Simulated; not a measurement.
# Trial structures of H2RuCl: starts and ends

The calculation used DFT PBE, scalar-relativistic, plane waves, PAW. All cells share a 420 eV cutoff and Γ-centred k meshes spaced at most about 0.3 Å⁻¹ (about 0.25 or finer for metals, 2π included). No spin polarisation in the final relaxations.

Each guess was relaxed in cell and atoms at zero pressure, within the symmetry of its start. Temperature and zero-point effects are left out. Coordination counts Cl or H atoms around Ru (for each partner element, those within 1.25 times its shortest distance or 1.15 times the sum of covalent radii, where it is the nearest in units of that sum or under 1.3; a plus sign parts groups by distance over the sum of covalent radii).

| guess | made from | start group | V start (Å³/atom) | end group | V end (Å³/atom) | coordination at the end | gap on mesh (eV) | E over the lowest end (meV/atom) |
| --- | --- | --- | --- | --- | --- | --- | --- | --- |
| 1 | RbAgO2 type | Pmmm | 13.2 | Pmmm | 10.9 | Ru 8 | 0 | 220 |
| 2 | Pr2AlZn type | P4/mmm | 16.7 | P4/mmm | 10.2 | Ru 2+8 | 0 | 316 |
| 3 | CrCoPt2 type | P4/mmm | 14.5 | ? | ? | ? | ? | ? |
| 4 | TiCrAs2 type | P-3m1 | 13.3 | P6/mmm | 10.5 | Ru 8 | 0 | 0 |

Guess 3 as it starts:

```yaml
crystal:
  lattice:
    - [3.89406, 0.00000, 0.00000]
    - [0.00000, 3.89406, 0.00000]
    - [0.00000, 0.00000, 3.81963]
  atoms:
    - { symbol: H, position: [0.00000, 0.50000, 0.50000] }
    - { symbol: H, position: [0.50000, 0.00000, 0.50000] }
    - { symbol: Ru, position: [0.50000, 0.50000, 0.00000] }
    - { symbol: Cl, position: [0.00000, 0.00000, 0.00000] }
```

Problem. Predict the end of this guess and its energy over the lowest end.

Solution. It ends in space group P4/mmm (No. 123), with a = 3.566 Å, c = 2.885 Å, 9.2 Å³/atom and no gap. It lies 0.82 eV/atom over the lowest end, above guess 2 and so the highest of the set. Counting Cl or H atoms around Ru, this end has Ru 4+8 and the lowest (guess 4) has Ru 8.

```
H Ru Cl
1.0
     3.56581    0.00000    0.00000
     0.00000    3.56581    0.00000
     0.00000    0.00000    2.88519
H Ru Cl
2 1 1
Direct
  0.00000 0.50000 0.50000
  0.50000 0.00000 0.50000
  0.50000 0.50000 0.00000
  0.00000 0.00000 0.00000
```

Energies over the elements count from the elements' standard structures at the same level (Cl₂, H₂ as molecules), with no fitted energy shifts.

Problem. Is the lowest end bound against the elements?

Solution. No: its formation energy is +0.12 eV/atom. A positive value: parting into the elements would lower its energy.

In P6/mmm, Pmmm, P4/mmm at 10.2 Å³/atom, P4/mmm at 9.2 Å³/atom an odd number of electrons in the primitive cell allows no gap without spin; a larger cell or a magnetic state could open one. With hydrogen, zero-point motion can shift formation energies by some tens of meV/atom. Cells relaxed within their symmetry can be saddle points; a later kick test found a lower structure for H2RuCl P6/mmm. A lower structure may well exist outside this small set. Some types were kept out of the candidates beforehand, so the set may lack a known form.

Timing: 4 of the runs behind this (PBE cell relaxation; inputs of 4 atoms) took 35 to 82 s of wall time each, on one thread of Arm Neoverse V2. Launch command: `dft run input.yaml --threads 1 --pin off --max-ram 2560MiB --backend cpu --events-out ev --progress --plain --runs-dir out`. The hosts were shared, so the times are rough. The program was a development build.
